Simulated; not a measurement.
Level of theory: DFT PBE, scalar-relativistic, plane waves, PAW. All cells share a 420 eV cutoff and Γ-centred k meshes spaced about 0.3 Å⁻¹ or finer (0.25 for metals, 2π included). No spin polarisation.

All energies are static (0 K, no zero-point motion).

Compare these two cells of Si2Sn5, each relaxed at this level.

A.

```cif
data_structure
_symmetry_space_group_name_H-M 'R-3m:H'
_symmetry_Int_Tables_number 166
_cell_length_a 6.0993
_cell_length_b 6.0993
_cell_length_c 16.7621
_cell_angle_alpha 90.000
_cell_angle_beta 90.000
_cell_angle_gamma 120.000
_cell_volume 540.03
loop_
_atom_site_label
_atom_site_type_symbol
_atom_site_symmetry_multiplicity
_atom_site_Wyckoff_symbol
_atom_site_fract_x
_atom_site_fract_y
_atom_site_fract_z
_atom_site_occupancy
Si1 Si 3 a 0.00000 0.00000 0.00000 1
Si2 Si 3 b 0.66667 0.33333 0.83333 1
Sn1 Sn 6 c 0.66667 0.33333 0.66985 1
Sn2 Sn 9 d 0.16667 0.33333 0.83333 1
```

B.

```cif
data_structure
_symmetry_space_group_name_H-M 'P6/mmm'
_symmetry_Int_Tables_number 191
_cell_length_a 5.1166
_cell_length_b 5.1166
_cell_length_c 8.8426
_cell_angle_alpha 90.000
_cell_angle_beta 90.000
_cell_angle_gamma 120.000
_cell_volume 200.48
loop_
_atom_site_label
_atom_site_type_symbol
_atom_site_symmetry_multiplicity
_atom_site_Wyckoff_symbol
_atom_site_fract_x
_atom_site_fract_y
_atom_site_fract_z
_atom_site_occupancy
Si1 Si 2 c 0.33333 0.66667 0.00000 1
Sn1 Sn 4 h 0.33333 0.66667 0.69112 1
Sn2 Sn 1 b 0.00000 0.00000 0.50000 1
```

Question: Which form is favoured at zero pressure, and by what margin per atom?

Answer: A is lower, by 10 meV/atom. A has space group R-3m (No. 166), 25.7 Å³/atom and no gap on its mesh; B has space group P6/mmm (No. 191), 28.6 Å³/atom and no gap. Counting Sn atoms around Si (those within 1.25 times the shortest such distance or 1.15 times the sum of covalent radii; a plus sign parts nearer from farther groups; the shortest distance is added where it exceeds 1.18 times the sum of covalent radii; a slash parts the counts of unlike sites), A has Si 2+6/12 from 3.3 Å and B has Si 2. The denser one is the lower, and pressure would at first widen the difference. Even the lower one lies +0.39 eV/atom against the reference forms of the elements (uncorrected), so neither is stable at this level. Both come from trial cells of a structure search, whose lowest cell (I4/mmm, 25.1 Å³/atom) lies 102 meV/atom below the lower of the two.

For metals, differences of a few meV/atom aren't resolved. Cells relaxed within their symmetry can be saddle points. Some types were kept out of the candidates beforehand, so the set may lack a known form.

A is favoured over B, but by a small margin compared with the distance of both from the elements. The unfavourable formation energy fits the well-known reluctance of Si and Sn to form ordered compounds. The two are isovalent and close in electronegativity, so charge transfer offers little to offset the size mismatch and the loss of strong Si–Si bonds.

Neither cell gives Si the short, directional tetrahedral bonds it prefers. In A, one Si site sits in a close-packed Sn environment whose contacts, starting at 3.3 Å, are too long for normal covalent bonds. In B, Si has two Sn neighbours but also belongs to a flat honeycomb net with stretched Si–Si bonds. A's slight advantage probably reflects better metallic packing, which suits Sn more than Si. The much lower I4/mmm cell shows that neither arrangement is the best compromise even at this composition. The comparison doesn't address disordered diamond-type Si–Sn alloys, where configurational entropy and epitaxial strain can matter.

Cost: 3 of the runs behind this (PBE cell relaxation; inputs of 7 atoms) took 64 s to 2.8 min of wall time each, on one thread of Intel Xeon Platinum 8259CL (Skylake/Cascade Lake). Launch command: `dft run input.yaml --threads 1 --pin off --max-ram 2560MiB --backend cpu --events-out ev --progress --plain --runs-dir out`. The hosts were shared, so the times are rough. The program was a development build.
